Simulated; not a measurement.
A crystal relaxed with r2SCAN has space group P-43m (No. 215) and a = 5.672 Å.

```
atom  site       x       y       z
   P    3d  0.5000  0.0000  0.0000
  Xx    4e  0.2347  0.7653  0.7653
  Bi    1b  0.5000  0.5000  0.5000
```

With r2SCAN the gap is 0.31 eV and direct, at Γ. HSE06 gives a direct gap of 0.64 eV at Γ. Meshes: r2SCAN 4×4×4, HSE06 4×4×4.

Question: Which element is Xx?
A. In
B. Ga
C. Tl
D. B

Answer: B. Xx is Ga: Ga₄BiP₃ as one 8-atom ordering (P-43m) on the zincblende lattice. P is surrounded by 4 Ga at 2.41 Å; Ga is surrounded by 3 P at 2.41 Å and 1 Bi at 2.61 Å; Bi is surrounded by 4 Ga at 2.61 Å.

The cell comes from a prototype generator: it can be a known phase or a hypothetical one. Spin polarisation is off.

Spin-orbit coupling is left out; in compounds of Pb, Bi, Tl or Hg it can lower a gap by up to about 1 eV, split its edges or invert the bands.

The meshes of the hybrids are coarse, so their gaps aren't converged to the digits shown.

Timing: 5 timed runs behind this (inputs of 8 atoms) took 7.5 to 61 s of wall time each (median 13 s), on 2 threads of AMD EPYC 7R13 (Zen 3), plus one NVIDIA H100 GPU for one of the runs. The hosts were shared, and the program was a development build.
